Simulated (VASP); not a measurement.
# Ti₃Ni: relaxed cell and band gap, by functional

Ti₃Ni, Pm-3m (no. 221), 4 atoms in the cell.

| Functional | Volume (Å³/atom) | Change from the starting volume (fraction) | Gap, path and mesh (eV) | Moment (μB/cell) | Time (s) |
|---|---|---|---|---|---|
| LDA | 14.07 | -0.076 | 0.00 | 0.00 | 77 |
| LDA (PW92) | 14.06 | -0.077 | 0.00 | 0.00 | 76 |
| LDA (VWN5) | 14.03 | -0.079 | 0.00 | 0.13 | 128 |
| LDA (Hedin-Lundqvist) | 14.10 | -0.074 | 0.00 | 0.00 | 75 |
| LDA (Wigner) | 14.66 | -0.038 | 0.00 | 0.00 | 83 |
| PBEsol | 14.60 | -0.042 | 0.00 | 0.00 | 73 |

## Input of the first row

INCAR.step1:
```
SYSTEM = Ti3Ni
  ALGO = Normal
  EDIFF = 1E-7
  EDIFFG = -0.005
  ENCUT = 600
  GGA = CA
  GGA_COMPAT = .FALSE.
  IBRION = 2
  ISIF = 3
  ISMEAR = 1
  ISPIN = 2
  KPAR = 4
  LASPH = .TRUE.
  LCHARG = .FALSE.
  LMAXMIX = 4
  LORBIT = 11
  LREAL = .FALSE.
  LWAVE = .FALSE.
  MAGMOM = 1 1 1 1
  NELM = 150
  NSW = 60
  PREC = Accurate
  SIGMA = 0.1
```

INCAR.step2, as INCAR.step1 but for:
```
- NSW = 60
+ NSW = 40
```

INCAR.step3, as INCAR.step2 but for:
```
- EDIFFG = -0.005
- IBRION = 2
- ISIF = 3
- NSW = 40
+ ISIF = 2
+ NBANDS = 35
```

KPOINTS:
```
k-points
0
Gamma
  7 7 7
```

KPOINTS_OPT:
```
path GXMGRX,MR
8
line-mode
reciprocal
 0.0000000000  0.0000000000  0.0000000000  G
 0.0000000000  0.5000000000  0.0000000000  X

 0.0000000000  0.5000000000  0.0000000000  X
 0.5000000000  0.5000000000  0.0000000000  M

 0.5000000000  0.5000000000  0.0000000000  M
 0.0000000000  0.0000000000  0.0000000000  G

 0.0000000000  0.0000000000  0.0000000000  G
 0.5000000000  0.5000000000  0.5000000000  R

 0.5000000000  0.5000000000  0.5000000000  R
 0.0000000000  0.5000000000  0.0000000000  X

 0.5000000000  0.5000000000  0.0000000000  M
 0.5000000000  0.5000000000  0.5000000000  R
```

POSCAR.step1:
```
Ti3Ni
1.0
    3.9351750000      0.0000000000      0.0000000000
    0.0000000000      3.9351750000      0.0000000000
    0.0000000000      0.0000000000      3.9351750000
Ni Ti
1 3
Direct
    0.0000000000      0.0000000000      0.0000000000
    0.5000000000      0.5000000000      0.0000000000
    0.5000000000      0.0000000000      0.5000000000
    0.0000000000      0.5000000000      0.5000000000
```

Commands (each step's output is kept before the next begins):
```
cat potpaw_LDA.64/Ni/POTCAR potpaw_LDA.64/Ti_sv/POTCAR > POTCAR
cp INCAR.step1 INCAR
cp POSCAR.step1 POSCAR
mpirun -np 4 vasp_std > vasp.out
cp CONTCAR POSCAR
rm WAVECAR CHG
cp INCAR.step2 INCAR
mpirun -np 4 vasp_std > vasp.out
cp CONTCAR POSCAR
rm WAVECAR CHG
cp INCAR.step3 INCAR
mpirun -np 4 vasp_std > vasp.out
```

Changes of the last row against the first:
```
(all steps)
- GGA = CA
+ GGA = PS
- cat potpaw_LDA.64/Ni/POTCAR potpaw_LDA.64/Ti_sv/POTCAR > POTCAR
+ cat potpaw_PBE.64/Ni/POTCAR potpaw_PBE.64/Ti_sv/POTCAR > POTCAR
```

VASP 6.6.1 took 77 s on 4 cores (Intel Xeon 6975P-C (Granite Rapids)), a shared host.
